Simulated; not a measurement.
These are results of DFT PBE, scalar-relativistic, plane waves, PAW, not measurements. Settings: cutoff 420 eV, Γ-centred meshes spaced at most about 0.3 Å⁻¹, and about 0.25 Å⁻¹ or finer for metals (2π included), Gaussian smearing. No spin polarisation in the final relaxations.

These are static total energies at zero pressure. All come from trial cells, and lower structures may exist.

**Question.** Order these relaxed structures of Be3CdSe by energy, lowest first, with the energy over the lowest of them.
A.

Space group P4mm (No. 99). a = 3.189 Å, b = 3.189 Å, c = 7.168 Å, α = 90.00°, β = 90.00°, γ = 90.00°
| atom | site | symmetry | x | y | z |
| --- | --- | --- | --- | --- | --- |
| Be | 1b | 4mm | 0.5000 | 0.5000 | 0.9192 |
| Be | 2c | 2mm. | 0.5000 | 0.0000 | 0.6627 |
| Cd | 1b | 4mm | 0.5000 | 0.5000 | 0.3553 |
| Se | 1a | 4mm | 0.0000 | 0.0000 | 0.0420 |

B.

Space group Pm-3m (No. 221). a = 4.400 Å, b = 4.400 Å, c = 4.400 Å, α = 90.00°, β = 90.00°, γ = 90.00°
```tsv
atom	site	symmetry	x	y	z
Be	3c	4/mm.m	0.0000	0.5000	0.5000
Cd	1a	m-3m	0.0000	0.0000	0.0000
Se	1b	m-3m	0.5000	0.5000	0.5000
```

C.

Space group P6/mmm (No. 191). a = 4.744 Å, b = 4.744 Å, c = 5.349 Å, α = 90.00°, β = 90.00°, γ = 120.00°
| atom | site | symmetry | x | y | z |
| --- | --- | --- | --- | --- | --- |
| Be | 3g | mmm | 0.5000 | 0.0000 | 0.5000 |
| Cd | 1b | 6/mmm | 0.0000 | 0.0000 | 0.5000 |
| Se | 1a | 6/mmm | 0.0000 | 0.0000 | 0.0000 |

D.

Space group P-6m2 (No. 187). a = 4.199 Å, b = 4.199 Å, c = 4.847 Å, α = 90.00°, β = 90.00°, γ = 120.00°
| atom | site | symmetry | x | y | z |
| --- | --- | --- | --- | --- | --- |
| Be | 2h | 3m. | 0.3333 | 0.6667 | 0.7502 |
| Be | 1b | -6m2 | 0.0000 | 0.0000 | 0.5000 |
| Cd | 1a | -6m2 | 0.0000 | 0.0000 | 0.0000 |
| Se | 1f | -6m2 | 0.6667 | 0.3333 | 0.5000 |

**Answer.** A (0 meV/atom), D (141 meV/atom), C (342 meV/atom), B (522 meV/atom). Forms: A P4mm; D P-6m2; C P6/mmm; B antiperovskite type, Pm-3m. Counting Be or Cd atoms around Se (for each partner element, those within 1.25 times its shortest distance or 1.15 times the sum of covalent radii, where it is the nearest in units of that sum or under 1.3): A has Se 8; D has Se 15; C has Se 2; B has Se 6. Even the lowest lies +0.38 eV/atom against the elements.

Cells relaxed within their symmetry can be saddle points. Some structure types and database cells were kept out of the candidates from the start, so a known form may be missing.

Time and hardware: 4 of the runs behind this (PBE cell relaxation; inputs of 5 atoms) needed 19 s to 1.8 min of wall time each, on one thread of Intel Xeon at 2.7 GHz. Launch command: `dft run input.yaml --threads 1 --pin off --max-ram 2560MiB --backend cpu --events-out ev --progress --plain --runs-dir out`. The hosts were shared, so the times are rough. The program was a development build.
